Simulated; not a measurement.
Input and command of a plane-wave DFT calculation:

```yaml
crystal:
  lattice:
    - [5.0953429538, 0.0, 0.0]
    - [-2.5476714769, 4.412696439, 0.0]
    - [0.0, 0.0, 2.8503463997]
  atoms:
    - { symbol: Sn, position: [0.3333333333, 0.6666666667, 0.5] }
    - { symbol: Sn, position: [0.6666666667, 0.3333333333, 0.5] }
    - { symbol: Ir, position: [0.0, 0.0, 0.0] }
basis:
  ecutwfc: 420
kpoints:
  mp_grid: { grid: [6, 6, 6] }
hamiltonian:
  xc: pbe
scf:
  occupations: { method: gaussian, width: 0.1 }
  lower_state_search: "off"
output:
  forces: true
  stress: true
  eigenvalues: true
relax:
  adjacent_minimum: "off"
  f_tol: 0.04
  max_steps: 70
  cell: { stress_tol: 0.4 }
```

```bash
dft run input.yaml --threads 1 --pin off --max-ram 2560MiB --backend cpu --events-out ev --progress --plain --runs-dir out
```

Processor: Arm Neoverse V1, 1 thread, on a host shared with other jobs.

How long does it run, and how much memory does it take?

About 16 s on 1 thread of Arm Neoverse V1, with other jobs on the host, peak memory 0.36 GiB. It solves 27 bands at 28 k points (the mesh reduced by the symmetry that the task leaves, which can be less than the crystal's) with about 1263 plane waves (on the last cell), in 31 SCF iterations over 5 ionic steps.
